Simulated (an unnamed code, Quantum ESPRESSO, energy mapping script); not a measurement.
# MnO2: J from the energies of magnetic orders, part 2 of 3

Wanted: the magnetic order of MnO2, its couplings and an estimate of its ordering temperature, by PBE+U (3.6 eV), QE, GBRV.

PBE with U = 3.6 eV on Mn d, ortho-atomic projectors; plane waves, U on orthogonalised atomic orbitals unless named otherwise, collinear spin, no spin–orbit coupling.

So far. Step 3 (Run 1 (parallel; cell A, 6 atoms)): The run ends ferromagnetic.

## 4. Run 2 (compensated +−; cell A, 6 atoms)

Level of this step: PBE with U = 3.6 eV on Mn d, ortho-atomic projectors, GBRV potentials (Quantum ESPRESSO).

This order reverses 4 of the 6 neighbours at 2.86 Å, 2 of the 2 neighbours at 4.60 Å and 4 of the 6 neighbours at 4.95 Å, counted for an average magnetic atom.

Input file pw.in:

```
&control
  calculation = 'scf'
  prefix = 'pw'
  outdir = './tmp/'
  pseudo_dir = './pseudo/'
  verbosity = 'low'
/
&system
  ibrav = 0
  nat = 6
  ntyp = 3
  ecutwfc = 45
  ecutrho = 360
  nbnd = 39
  occupations = 'smearing'
  smearing = 'fd'
  degauss = 0.00367493
  nspin = 2
  starting_magnetization(1) = 0.3000
  starting_magnetization(2) = -0.3000
/
&electrons
  conv_thr = 1.5e-08
  electron_maxstep = 120
  mixing_beta = 0.3
  mixing_mode = 'plain'
/
ATOMIC_SPECIES
  Mn1 54.9380 Mn.upf
  Mn2 54.9380 Mn.upf
  O 15.9990 O.upf
CELL_PARAMETERS angstrom
  -2.85657818 0.00000000 0.00000000
  0.00000000 4.94773854 0.00000000
  1.42828909 -2.47386927 -4.60137406
ATOMIC_POSITIONS crystal
  Mn1 0.75000000 0.75000000 0.50000000
  Mn2 0.25000000 0.25000000 0.50000000
  O 0.35314628 0.01981295 0.70629257
  O 0.85314629 0.51981295 0.70629257
  O 0.64685372 0.98018705 0.29370743
  O 0.14685371 0.48018705 0.29370743
K_POINTS automatic
  8 5 8 0 0 0
HUBBARD {ortho-atomic}
U Mn1-3d 3.6
U Mn2-3d 3.6
```

Started as:

```
OMP_NUM_THREADS=1 mpirun -n 8 pw.x -nk 8 -in pw.in > pw.out
```

The program printed:

```text
[banner, memory and clock lines left out]
Program PWSCF v.7.5 starts
[...]
unit-cell volume          =     438.8711 (a.u.)^3
     number of atoms/cell      =            6
[...]
number of electrons       =        54.00
     number of Kohn-Sham states=           39
     kinetic-energy cutoff     =      45.0000  Ry
     charge density cutoff     =     360.0000  Ry
     scf convergence threshold =      1.5E-08
[...]
Exchange-correlation= SLA  PW   PBE  PBE
[...]
Hubbard projectors: ortho-atomic
     Hubbard parameters of DFT+U (Dudarev formulation) in eV:
[...]
atomic species   magnetization
[...]
4 Sym. Ops., with inversion, found ( 2 have fractional translation)
[...]
number of k points=   165  Fermi-Dirac smearing, width (Ry)=  0.0037
[...]
Number of occupied Hubbard levels =   10.0000
     Atomic wfc used for Hubbard projectors are orthogonalized
[...]
iteration #  1     ecut=    45.00 Ry     beta= 0.30
[...]
Number of occupied Hubbard levels =    7.9188
     total energy              =    -550.35741838 Ry
     estimated scf accuracy    <       4.41741345 Ry
     total magnetization       =     0.00 Bohr mag/cell
     absolute magnetization    =     6.81 Bohr mag/cell
     iteration #  2     ecut=    45.00 Ry     beta= 0.30
[...]
total energy              =    -551.16518128 Ry
     estimated scf accuracy    <       1.13794770 Ry
     total magnetization       =     0.00 Bohr mag/cell
     absolute magnetization    =     7.13 Bohr mag/cell
     iteration #  3     ecut=    45.00 Ry     beta= 0.30
[...]
total energy              =    -551.33720948 Ry
     estimated scf accuracy    <       0.16105828 Ry
     total magnetization       =    -0.00 Bohr mag/cell
     absolute magnetization    =     6.99 Bohr mag/cell
[...]
total energy              =    -551.40407770 Ry
[...]
iteration # 14     ecut=    45.00 Ry     beta= 0.30
[...]
total energy              =    -551.40407781 Ry
     estimated scf accuracy    <       0.00000007 Ry
     total magnetization       =    -0.00 Bohr mag/cell
     absolute magnetization    =     6.80 Bohr mag/cell
     iteration # 15     ecut=    45.00 Ry     beta= 0.30
[...]
Magnetic moment per site  (integrated on atomic sphere of radius R)
     atom   1 (R=0.275)  charge= 11.7230  magn=  2.6879
     atom   2 (R=0.275)  charge= 11.7230  magn= -2.6879
     atom   3 (R=0.275)  charge=  5.2614  magn= -0.0288
     atom   4 (R=0.275)  charge=  5.2614  magn=  0.0288
     atom   5 (R=0.275)  charge=  5.2614  magn=  0.0288
     atom   6 (R=0.275)  charge=  5.2614  magn= -0.0288
     End of self-consistent calculation
     =================== HUBBARD OCCUPATIONS ===================
     ------------------------ ATOM    1 ------------------------
     Tr[ns(  1)] (up, down, total) =   4.06552  0.98267  5.04819
     Atomic magnetic moment for atom   1 =   3.08284
     SPIN  1
     eigenvalues:
       0.528  0.554  0.992  0.996  0.996
     eigenvectors (columns):
       0.000  0.004 -0.756  0.000  0.655
      -0.755 -0.000 -0.000 -0.656  0.000
[...]
occupation matrix ns (before diag.):
[...]
SPIN  2
     eigenvalues:
[...]
eigenvectors (columns):
[...]
occupation matrix ns (before diag.):
[...]
------------------------ ATOM    2 ------------------------
     Tr[ns(  2)] (up, down, total) =   0.98267  4.06552  5.04819
     Atomic magnetic moment for atom   2 =  -3.08285
     SPIN  1
     eigenvalues:
[...]
eigenvectors (columns):
[...]
occupation matrix ns (before diag.):
[...]
SPIN  2
     eigenvalues:
[...]
eigenvectors (columns):
[...]
occupation matrix ns (before diag.):
[...]
0.003  0.000 -0.217  0.810 -0.000
       0.000 -0.232  0.000 -0.000  0.795
     Number of occupied Hubbard levels =   10.0964
     Number of k-points >= 100: set verbosity='high' to print the bands.
     the Fermi energy is     8.1746 ev
!    total energy              =    -551.40407790 Ry
     estimated scf accuracy    <          3.3E-09 Ry
     smearing contrib. (-TS)   =      -0.00000000 Ry
     internal energy E=F+TS    =    -551.40407790 Ry
     The total energy is F=E-TS. E is the sum of the following terms:
     one-electron contribution =    -384.20883196 Ry
     hartree contribution      =     214.50328660 Ry
     xc contribution           =     -82.22703099 Ry
     ewald contribution        =    -299.79950757 Ry
     Hubbard energy            =       0.32800601 Ry
     total magnetization       =    -0.00 Bohr mag/cell
     absolute magnetization    =     6.80 Bohr mag/cell
     convergence has been achieved in  15 iterations
```

Spin moment in the sphere by atom:

```
atom  spin moment in the sphere (μB)
 Mn1                            2.69
 Mn2                           -2.69
  O3                           -0.03
  O4                            0.03
  O5                            0.03
  O6                           -0.03
```

The run ends antiferromagnetic, 50.41 meV a magnetic atom above the parallel order of its cell.

## 5. Run 3 (parallel; cell B, 6 atoms)

A new cell needs its own zero of energy.

This run holds the same structure in another cell (b 4.948 → 4.601 Å, c 5.416 → 4.948 Å, α 117.2 → 90.0°, β 105.3 → 90.0°).

Input file pw.in:

```
&control
  calculation = 'scf'
  prefix = 'pw'
  outdir = './tmp/'
  pseudo_dir = './pseudo/'
  verbosity = 'low'
/
&system
  ibrav = 0
  nat = 6
  ntyp = 2
  ecutwfc = 45
  ecutrho = 360
  nbnd = 44
  occupations = 'smearing'
  smearing = 'fd'
  degauss = 0.00367493
  nspin = 2
  starting_magnetization(1) = 0.3000
/
&electrons
  conv_thr = 1.5e-08
  electron_maxstep = 120
  mixing_beta = 0.3
  mixing_mode = 'plain'
/
ATOMIC_SPECIES
  Mn 54.9380 Mn.upf
  O 15.9990 O.upf
CELL_PARAMETERS angstrom
  -2.85657818 0.00000000 0.00000000
  0.00000000 0.00000000 -4.60137406
  0.00000000 -4.94773854 0.00000000
ATOMIC_POSITIONS crystal
  Mn 0.50000000 0.50000000 0.50000000
  Mn 0.00000000 0.50000000 0.00000000
  O 0.00000000 0.70629257 0.33333333
  O 0.50000000 0.70629257 0.83333333
  O 0.50000000 0.29370743 0.16666667
  O 0.00000000 0.29370743 0.66666667
K_POINTS automatic
  7 5 4 0 0 0
HUBBARD {ortho-atomic}
U Mn-3d 3.6
```

The program printed:

```text
[banner, memory and clock lines left out]
Program PWSCF v.7.5 starts
[...]
unit-cell volume          =     438.8711 (a.u.)^3
     number of atoms/cell      =            6
[...]
number of electrons       =        54.00
     number of Kohn-Sham states=           44
     kinetic-energy cutoff     =      45.0000  Ry
     charge density cutoff     =     360.0000  Ry
[...]
The total energy is F=E-TS. E is the sum of the following terms:
     one-electron contribution =    -384.22676140 Ry
     hartree contribution      =     214.54130003 Ry
     xc contribution           =     -82.24799139 Ry
     ewald contribution        =    -299.79950757 Ry
     Hubbard energy            =       0.32148013 Ry
     total magnetization       =     6.00 Bohr mag/cell
     absolute magnetization    =     6.92 Bohr mag/cell
     convergence has been achieved in  14 iterations
[key lines of the parts left out:]
!    total energy              =    -551.41148021 Ry
the Fermi energy is     8.2544 ev
```

The run ends ferromagnetic. For each magnetic atom its energy differs from the parallel run of the first cell by 0.05 meV, an error that one common reference would have brought in.

## 6. Compensated +− start in cell B (6 atoms)

This order reverses 4 of the 6 neighbours at 2.86 Å, 0 of the 2 neighbours at 4.60 Å and 4 of the 6 neighbours at 4.95 Å, counted for an average magnetic atom.

Edit pw.in of step 5 so:

```diff
@@ -10,6 +10,6 @@
   nat = 6
-  ntyp = 2
+  ntyp = 3
   ecutwfc = 45
   ecutrho = 360
-  nbnd = 44
+  nbnd = 39
   occupations = 'smearing'
@@ -19,2 +19,3 @@
   starting_magnetization(1) = 0.3000
+  starting_magnetization(2) = -0.3000
 /
@@ -27,3 +28,4 @@
 ATOMIC_SPECIES
-  Mn 54.9380 Mn.upf
+  Mn1 54.9380 Mn.upf
+  Mn2 54.9380 Mn.upf
   O 15.9990 O.upf
@@ -34,4 +36,4 @@
 ATOMIC_POSITIONS crystal
-  Mn 0.50000000 0.50000000 0.50000000
-  Mn 0.00000000 0.50000000 0.00000000
+  Mn1 0.50000000 0.50000000 0.50000000
+  Mn2 0.00000000 0.50000000 0.00000000
   O 0.00000000 0.70629257 0.33333333
@@ -43,2 +45,3 @@
 HUBBARD {ortho-atomic}
-U Mn-3d 3.6
+U Mn1-3d 3.6
+U Mn2-3d 3.6
```

The program printed:

```text
[banner, memory and clock lines left out]
Program PWSCF v.7.5 starts
[...]
unit-cell volume          =     438.8711 (a.u.)^3
     number of atoms/cell      =            6
[...]
number of electrons       =        54.00
     number of Kohn-Sham states=           39
     kinetic-energy cutoff     =      45.0000  Ry
     charge density cutoff     =     360.0000  Ry
[...]
The total energy is F=E-TS. E is the sum of the following terms:
     one-electron contribution =    -384.20886484 Ry
     hartree contribution      =     214.50340429 Ry
     xc contribution           =     -82.22705101 Ry
     ewald contribution        =    -299.79950757 Ry
     Hubbard energy            =       0.32800315 Ry
     total magnetization       =     0.00 Bohr mag/cell
     absolute magnetization    =     6.80 Bohr mag/cell
     convergence has been achieved in  15 iterations
[key lines of the parts left out:]
!    total energy              =    -551.40401598 Ry
the Fermi energy is     8.1549 ev
```

The run ends antiferromagnetic, 50.78 meV a magnetic atom above the parallel order of its cell.

## 7. Order 5: parallel, cell C of 9 atoms

The parallel order again, as the reference for this cell.

Input file pw.in:

```
&control
  calculation = 'scf'
  prefix = 'pw'
  outdir = './tmp/'
  pseudo_dir = './pseudo/'
  verbosity = 'low'
/
&system
  ibrav = 0
  nat = 9
  ntyp = 2
  ecutwfc = 45
  ecutrho = 360
  nbnd = 64
  occupations = 'smearing'
  smearing = 'fd'
  degauss = 0.00367493
  nspin = 2
  starting_magnetization(1) = 0.3000
/
&electrons
  conv_thr = 2.2e-08
  electron_maxstep = 120
  mixing_beta = 0.3
  mixing_mode = 'plain'
/
ATOMIC_SPECIES
  Mn 54.9380 Mn.upf
  O 15.9990 O.upf
CELL_PARAMETERS angstrom
  0.00000000 4.94773854 0.00000000
  -4.28486727 2.47386927 0.00000000
  -1.42828909 2.47386927 4.60137406
ATOMIC_POSITIONS crystal
  Mn 0.83333333 0.83333333 0.50000000
  Mn 0.16666667 0.16666667 0.50000000
  Mn 0.50000000 0.50000000 0.50000000
  O 0.23543086 0.56876419 0.29370743
  O 0.56876419 0.90209752 0.29370743
  O 0.90209752 0.23543086 0.29370743
  O 0.09790248 0.76456914 0.70629257
  O 0.43123581 0.09790248 0.70629257
  O 0.76456914 0.43123581 0.70629257
K_POINTS automatic
  5 5 5 0 0 0
HUBBARD {ortho-atomic}
U Mn-3d 3.6
```

The program printed:

```text
[banner, memory and clock lines left out]
Program PWSCF v.7.5 starts
[...]
unit-cell volume          =     658.3067 (a.u.)^3
     number of atoms/cell      =            9
[...]
number of electrons       =        81.00
     number of Kohn-Sham states=           64
     kinetic-energy cutoff     =      45.0000  Ry
     charge density cutoff     =     360.0000  Ry
[...]
The total energy is F=E-TS. E is the sum of the following terms:
     one-electron contribution =    -576.33985403 Ry
     hartree contribution      =     321.81156873 Ry
     xc contribution           =    -123.37191999 Ry
     ewald contribution        =    -449.69926136 Ry
     Hubbard energy            =       0.48222359 Ry
     total magnetization       =     9.00 Bohr mag/cell
     absolute magnetization    =    10.39 Bohr mag/cell
     convergence has been achieved in  14 iterations
[key lines of the parts left out:]
!    total energy              =    -827.11724306 Ry
the Fermi energy is     8.2607 ev
```

The run ends ferromagnetic. For each magnetic atom its energy differs from the parallel run of the first cell by -0.05 meV, an error that one common reference would have brought in.

## 8. Order 6: uncompensated ++−, cell C of 9 atoms

This order reverses 4 of the 6 neighbours at 2.86 Å, 1.33 of the 2 neighbours at 4.60 Å and 0 of the 6 neighbours at 4.95 Å, counted for an average magnetic atom.

Edit pw.in of step 7 so:

```diff
@@ -10,6 +10,6 @@
   nat = 9
-  ntyp = 2
+  ntyp = 3
   ecutwfc = 45
   ecutrho = 360
-  nbnd = 64
+  nbnd = 59
   occupations = 'smearing'
@@ -19,2 +19,3 @@
   starting_magnetization(1) = 0.3000
+  starting_magnetization(2) = -0.3000
 /
@@ -27,3 +28,4 @@
 ATOMIC_SPECIES
-  Mn 54.9380 Mn.upf
+  Mn1 54.9380 Mn.upf
+  Mn2 54.9380 Mn.upf
   O 15.9990 O.upf
@@ -34,5 +36,5 @@
 ATOMIC_POSITIONS crystal
-  Mn 0.83333333 0.83333333 0.50000000
-  Mn 0.16666667 0.16666667 0.50000000
-  Mn 0.50000000 0.50000000 0.50000000
+  Mn1 0.83333333 0.83333333 0.50000000
+  Mn1 0.16666667 0.16666667 0.50000000
+  Mn2 0.50000000 0.50000000 0.50000000
   O 0.23543086 0.56876419 0.29370743
@@ -46,2 +48,3 @@
 HUBBARD {ortho-atomic}
-U Mn-3d 3.6
+U Mn1-3d 3.6
+U Mn2-3d 3.6
```

The program printed:

```text
[banner, memory and clock lines left out]
Program PWSCF v.7.5 starts
[...]
unit-cell volume          =     658.3067 (a.u.)^3
     number of atoms/cell      =            9
[...]
number of electrons       =        81.00
     number of Kohn-Sham states=           59
     kinetic-energy cutoff     =      45.0000  Ry
     charge density cutoff     =     360.0000  Ry
[...]
The total energy is F=E-TS. E is the sum of the following terms:
     one-electron contribution =    -576.33076813 Ry
     hartree contribution      =     321.76839733 Ry
     xc contribution           =    -123.33955266 Ry
     ewald contribution        =    -449.69926136 Ry
     Hubbard energy            =       0.49287839 Ry
     total magnetization       =     3.00 Bohr mag/cell
     absolute magnetization    =    10.20 Bohr mag/cell
     convergence has been achieved in  14 iterations
[key lines of the parts left out:]
!    total energy              =    -827.10830642 Ry
the Fermi energy is     8.2071 ev
```

The run ends ferrimagnetic, 40.53 meV a magnetic atom above the parallel order of its cell.

## 9. Order 7: parallel, cell D of 6 atoms

A new cell needs its own zero of energy.

Input file pw.in:

```
&control
  calculation = 'scf'
  prefix = 'pw'
  outdir = './tmp/'
  pseudo_dir = './pseudo/'
  verbosity = 'low'
/
&system
  ibrav = 0
  nat = 6
  ntyp = 2
  ecutwfc = 45
  ecutrho = 360
  nbnd = 44
  occupations = 'smearing'
  smearing = 'fd'
  degauss = 0.00367493
  nspin = 2
  starting_magnetization(1) = 0.3000
/
&electrons
  conv_thr = 1.5e-08
  electron_maxstep = 120
  mixing_beta = 0.3
  mixing_mode = 'plain'
/
ATOMIC_SPECIES
  Mn 54.9380 Mn.upf
  O 15.9990 O.upf
CELL_PARAMETERS angstrom
  2.85657818 0.00000000 0.00000000
  -1.42828909 2.47386927 0.00000000
  0.00000000 0.00000000 9.20274812
ATOMIC_POSITIONS crystal
  Mn 0.00000000 0.00000000 0.25000000
  Mn 0.00000000 0.00000000 0.75000000
  O 0.66666667 0.33333333 0.14685371
  O 0.66666667 0.33333333 0.64685371
  O 0.33333333 0.66666667 0.35314629
  O 0.33333333 0.66666667 0.85314629
K_POINTS automatic
  8 8 3 0 0 0
HUBBARD {ortho-atomic}
U Mn-3d 3.6
```

The program printed:

```text
[banner, memory and clock lines left out]
Program PWSCF v.7.5 starts
[...]
unit-cell volume          =     438.8711 (a.u.)^3
     number of atoms/cell      =            6
[...]
number of electrons       =        54.00
     number of Kohn-Sham states=           44
     kinetic-energy cutoff     =      45.0000  Ry
     charge density cutoff     =     360.0000  Ry
[...]
The total energy is F=E-TS. E is the sum of the following terms:
     one-electron contribution =    -384.22579308 Ry
     hartree contribution      =     214.54021309 Ry
     xc contribution           =     -82.24786174 Ry
     ewald contribution        =    -299.79951448 Ry
     Hubbard energy            =       0.32148148 Ry
     total magnetization       =     6.00 Bohr mag/cell
     absolute magnetization    =     6.92 Bohr mag/cell
     convergence has been achieved in  14 iterations
[key lines of the parts left out:]
!    total energy              =    -551.41147473 Ry
the Fermi energy is     8.2754 ev
```

Hardware: 8 MPI ranks.

The run ends ferromagnetic. For each magnetic atom its energy differs from the parallel run of the first cell by 0.09 meV, an error that one common reference would have brought in.

(Part 2 of 3 ends here.)

[Logs and program files are shortened in this print: banners, set-up blocks, solver, clock and traceback lines can be left out without a mark of their own.]

[Logs are printed without paths, hosts, clocks, repeated set-up lines and the standing remarks that a program may print on its own settings, such as how far it seeks lower states.]

[Hosts, paths, dates, database ids (printed as entryN), source tags and the programs' standing remarks are cut or masked in the printed files.]

[Where a cell is said to come from a database of computed structures, the database is the Materials Project.]
